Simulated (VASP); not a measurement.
**GaAs in VASP 6.6.1, single-point calculation**

INCAR

```
ENCUT = 520
SIGMA = 0.02
IBRION = -1
NELM = 120
ISMEAR = -1
NBANDS = 16
LWAVE = .FALSE.
PREC = Accurate
LASPH = .TRUE.
GGA = PE
LCHARG = .FALSE.
ISIF = 2
NSW = 0
LREAL = .FALSE.
EDIFF = 0.0001
```

KPOINTS

```
KPOINTS created by Atomic Simulation Environment
0
Gamma
8 8 8
0 0 0
```

POSCAR

```
Ga As
 1.0000000000000000
    -0.0094436170000000    2.8236414786999999    2.8236414786999999
     2.8236414786999999   -0.0094436170000000    2.8236414786999999
     2.8236414786999999    2.8236414786999999   -0.0094436170000000
 Ga  As
   1   1
Cartesian
 -0.0010104280125176 -0.0010104280125176 -0.0010104280125176
  1.4104702631125179  1.4104702631125177  1.4104702631125181
```

The recommended PBE PAW datasets give the neutral cell 18 valence electrons.

Command

```
mpirun -np 1 vasp_std
```

**Question.** Predict the outcome of this run.

**Answer.** It converged. Results: gap between bands v and c on the k mesh 0.48 eV; least direct gap on the k mesh 0.48 eV; pressure 3.6 GPa. Band v is the last that the valence electrons fill when counted band by band, and c is the next.

OSZICAR

```
N       E                     dE             d eps       ncg     rms          rms(c)
DAV:   1     0.840305992403E+02    0.84031E+02   -0.89820E+03  2128   0.158E+03
DAV:   2    -0.179750274489E+01   -0.85828E+02   -0.81500E+02  2400   0.310E+02
DAV:   3    -0.830842362512E+01   -0.65109E+01   -0.64920E+01  2496   0.661E+01
DAV:   4    -0.840708062834E+01   -0.98657E-01   -0.98644E-01  2560   0.912E+00
DAV:   5    -0.840853648493E+01   -0.14559E-02   -0.14558E-02  2560   0.997E-01    0.290E+00
DAV:   6    -0.826679837799E+01    0.14174E+00   -0.21127E-01  3192   0.792E+00    0.175E+00
DAV:   7    -0.824702548974E+01    0.19773E-01   -0.63891E-02  2592   0.182E+00    0.561E-01
DAV:   8    -0.824785951375E+01   -0.83402E-03   -0.10302E-02  2480   0.114E+00    0.109E-01
DAV:   9    -0.824825775830E+01   -0.39824E-03   -0.93836E-04  2568   0.361E-01    0.504E-02
DAV:  10    -0.824832318407E+01   -0.65426E-04   -0.60870E-05  1992   0.883E-02
   1 F= -.82483232E+01 E0= -.82483232E+01  d E =-.137434E-07
```

On sound settings PBE gives a gap of 0.49 eV on its mesh and a pressure of 3.3 GPa for the intended cell.

The VASP run behind this (2 atoms in its input) needed 28 s on one MPI rank of Intel Xeon Platinum 8488C. The host was shared, so the time is rough.
